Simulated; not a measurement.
Band gaps on a Γ-centred 6×6×6 mesh, computed with HSE06 (plane waves, PAW datasets (generated hard set); cutoff 700 eV), no spin polarisation, no spin–orbit coupling; exchange singularity: regularized.

Rank by gap, smallest first.
A. LuN (rock salt, a = 4.760 Å)
B. KBr (rock salt, a = 6.700 Å)
C. CaO (rock salt, a = 4.830 Å)
D. YN (rock salt, a = 4.920 Å)
E. MgO (rock salt, a = 4.250 Å)
F. NaI (rock salt, a = 6.530 Å)

A (0.89 eV), D (1.12 eV), F (4.60 eV), C (5.31 eV), B (5.47 eV), E (6.19 eV).

A gap read on the mesh is an upper bound of this method's gap, since the mesh can miss a band edge. Spin–orbit coupling is left out; with heavy elements it can shift the gap and split levels by tenths of an eV. Potentials made with PBE were used with another functional.
